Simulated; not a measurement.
The calculation used an electronic-structure code, DFT PBE, scalar-relativistic, plane waves, PAW. All cells share a 420 eV cutoff and Γ-centred k meshes spaced at most about 0.3 Å⁻¹ (about 0.25 or finer for metals, 2π included). No spin polarisation.

Temperature and zero-point effects are left out.

Question: Which of these relaxed structures of GaSb2 is the lowest in energy?
A.

```
CELL_PARAMETERS angstrom
4.21329 0.00000 0.00000
-2.10664 3.64881 0.00000
0.00000 0.00000 5.14020
ATOMIC_POSITIONS crystal
Ga 0.00000 0.00000 0.50000
Sb 0.33333 0.66667 0.18358
Sb 0.66667 0.33333 0.81642
```

B.

```
CELL_PARAMETERS angstrom
5.97127 0.00000 0.00000
0.00000 5.97127 0.00000
0.00000 0.00000 5.97127
ATOMIC_POSITIONS crystal
Ga 0.00000 0.00000 0.00000
Ga 0.50000 0.50000 0.50000
Sb 0.25000 0.25000 0.25000
Sb 0.25000 0.75000 0.75000
Sb 0.75000 0.75000 0.25000
Sb 0.75000 0.25000 0.75000
```

C.

```
CELL_PARAMETERS angstrom
5.39062 0.00000 0.00000
-2.69531 4.66842 0.00000
0.00000 0.00000 3.15119
ATOMIC_POSITIONS crystal
Ga 0.00000 0.00000 0.00000
Sb 0.33333 0.66667 0.50000
Sb 0.66667 0.33333 0.50000
```

Answer: A. The next of these, C, lies 83 meV/atom higher. Forms: A P-3m1; C P6/mmm; B anti-cuprite type, Pn-3m. Counting Sb atoms around Ga (those within 1.25 times the shortest such distance or 1.15 times the sum of covalent radii; the shortest distance is added where it is long for a bond): A has Ga 6; C has Ga 12 from 3.5 Å; B has Ga 4. All come from invented guesses. Even the lowest of the cells shown lies +0.04 eV/atom against the elements.

These runs have no spin–orbit coupling, which can matter for Sb. Cells relaxed within their symmetry can be saddle points. Some structure types and database cells were kept out of the candidates from the start, so a known form may be missing.
